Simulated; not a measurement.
Level of theory: DFT PBE, scalar-relativistic, plane waves, PAW. Settings: cutoff 420 eV, Γ-centred meshes spaced at most about 0.3 Å⁻¹, and about 0.25 Å⁻¹ or finer for metals (2π included), Gaussian smearing. No spin polarisation in the final relaxations.

These are static total energies at zero pressure.

Two relaxed structures of As2Se3:

A. Space group Immm (No. 71), orthorhombic, a = 3.616 Å, b = 6.972 Å, c = 9.176 Å. As is surrounded by 6 Se at 2.69–2.83 Å and 1 As at 2.99 Å; Se on a site of symmetry mmm has 4 As at 2.69 Å; Se on a site of symmetry mm2 has 4 As at 2.83 Å and 1 Se at 3.18 Å.

B. Space group P-3m1 (No. 164), trigonal, a = 3.809 Å, c = 10.232 Å. As is surrounded by 3 Se at 2.64 Å and 3 Se at 2.82 Å; Se on a site of symmetry -3m is surrounded by 6 As at 2.82 Å; Se on a site of symmetry 3m is surrounded by 3 As at 2.64 Å.

**Question.** Which would you expect to be lower, and how large is the difference?

**Answer.** B is lower, by 0.40 eV/atom. A has space group Immm (No. 71), 23.1 Å³/atom and no gap on its mesh; B has space group P-3m1 (No. 164), 25.7 Å³/atom and a gap of 0.56 eV. Both come from invented guesses. The part of the Crystallography Open Database at hand lists As2Se3 in space groups No. 12, 14; no cell shown has one of them.

Weakly bound directions are ill-defined at this level, which has no dispersion term (Immm, P-3m1), and this can change margins and order among such cells. Kohn–Sham gaps at this level usually fall short of measured ones. Cells relaxed within their symmetry can be saddle points.

Run times: of two of the runs behind this (PBE cell relaxation; inputs of 5 atoms), the shorter took 2.6 min of wall time and the longer 10 min, on one thread of Arm Neoverse V2. Launch command: `dft run input.yaml --threads 1 --pin off --max-ram 2560MiB --backend cpu --events-out ev --progress --plain --runs-dir out`. The hosts were shared, so the times are rough. The program was a development build.
